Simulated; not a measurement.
**Two states of CaCrF₆**

```xyz
8
Lattice="5.4044 0.0000 0.0000 2.7665 -4.6206 0.0000 0.0000 0.0000 13.3521" Properties=species:S:1:pos:R:3 pbc="T T T"
Cr    7.7593   -4.3491    0.5901
Ca    2.2986   -1.1366    2.8565
F     4.4726   -3.8980    4.0819
F     6.5825   -2.6337    4.3893
F     4.2370   -1.5581    4.4207
F     2.9978   -2.9910    1.4980
F     6.1376   -4.2726    1.7554
F     0.7276   -1.0557    1.7397
```

The numbers come from plane-wave PAW DFT: PBE, with U_eff = 4.54 eV on Cr d (all-electron-ortho-atomic projectors), 420 eV, 4×4×1 (shifted by 0.5, 0, 0 steps) k points, fermi-dirac occupations (width 0.1 eV). Nothing was relaxed.

State A: Cr1 up, F3 down, F4 down, F5 down (collinear spin). State B: no moments (no spin polarisation).

Q: Which state is lower, and how do they differ?

A: State A is lower by 458.1 meV an atom at zero smearing; in free energy at this smearing B lies +439.3 meV an atom from A.

```csv
state,free energy (meV/atom),largest moment in a small sphere (μB),net moment (μB/cell),gap on mesh (eV),pressure (GPa),largest force (eV/Å)
A,0.0,2.74,2.00,0.31,0.9,3.84
B,439.3,0.00,0.00,metal,0.4,4.78
```

Origin: a slab in vacuum, so it need not be a known compound. Caveats: the exchange-correlation potential is rough where the density is thin; an odd or shifted mesh can miss the band edges, so this level's true gap may be smaller; atoms or cell far from equilibrium; stress is the mean over slab and vacuum; the k mesh is coarse if the cell is a metal.

Time and hardware: of two timed runs behind this (inputs of 8 atoms), the shorter took 54 s of wall time and the longer 62 s, on one thread (processor not recorded). The program was a development build.
